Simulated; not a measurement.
# ZrCdF$_{6}$ (Fm-3m)

Theory: DFT PBE, scalar-relativistic, plane waves, PAW.

Settings: cutoff 420 eV, Γ-centred mesh 6×6×6 on the computed 8-atom cell, Gaussian smearing of 0.02 eV; no spin polarisation.

The structure is relaxed at this level of theory with its symmetry kept, and needn't be the ground state of this composition.

```
CELL_PARAMETERS angstrom
0.00000 4.27692 4.27692
4.27692 0.00000 4.27692
4.27692 4.27692 0.00000
ATOMIC_POSITIONS crystal
Zr 0.50000 0.50000 0.50000
Cd 0.00000 0.00000 0.00000
F 0.73666 0.26334 0.26334
F 0.26334 0.73666 0.73666
F 0.26334 0.73666 0.26334
F 0.73666 0.26334 0.73666
F 0.26334 0.26334 0.73666
F 0.73666 0.73666 0.26334
```

| Quantity | Value |
| --- | --- |
| Space group | Fm-3m (No. 225) |
| Volume per atom | 19.56 Å³ |
| Formation energy from the elements' standard states (uncorrected) | -3.179 eV/atom |
| Kohn–Sham band gap | 6.01 eV, indirect from L to Γ |
| Orbital (Löwdin) character of the top 1 eV of the valence band | F 2p 94 % |
| Orbital (Löwdin) character of the lowest 1 eV of the conduction band | Zr 4d 62 %, Cd 5s 16 %, F 2p 14 % |
| Electron masses at the edge by direction of the standard setting (m_e; one valley, along these axes only; no spin-orbit coupling) | x: 0.71; y: 0.71; z: 0.71 |
| Hole masses at the edge by direction of the standard setting (m_e; one valley, along these axes only; no spin-orbit coupling) | x: 21, 0.51; y: 21, 0.51; z: 21, 0.51 |
| Bader charge by site (e) | Zr (1 in the cell) 2.82, Cd (1 in the cell) 1.54, F (6 in the cell) -0.73 |

The cell was found from a structure generator's guess, not taken from experiment. Kohn–Sham gaps at this level usually fall short of measured ones. Löwdin shares on free-atom orbitals overweight diffuse shells in the empty bands.

Wall times with 8 atoms in the input, where recorded: PBE cell relaxation, 5.2 s; PBE single point, 25 s. They ran on 4 threads of Arm Neoverse V1. Launch command: `dft run input.yaml --threads 4 --pin off --max-ram 8192MiB --backend cpu --events-out ev --progress --plain --runs-dir out`. Each time covers all that its run computed. The hosts were shared, so the times are rough. The program was a development build.
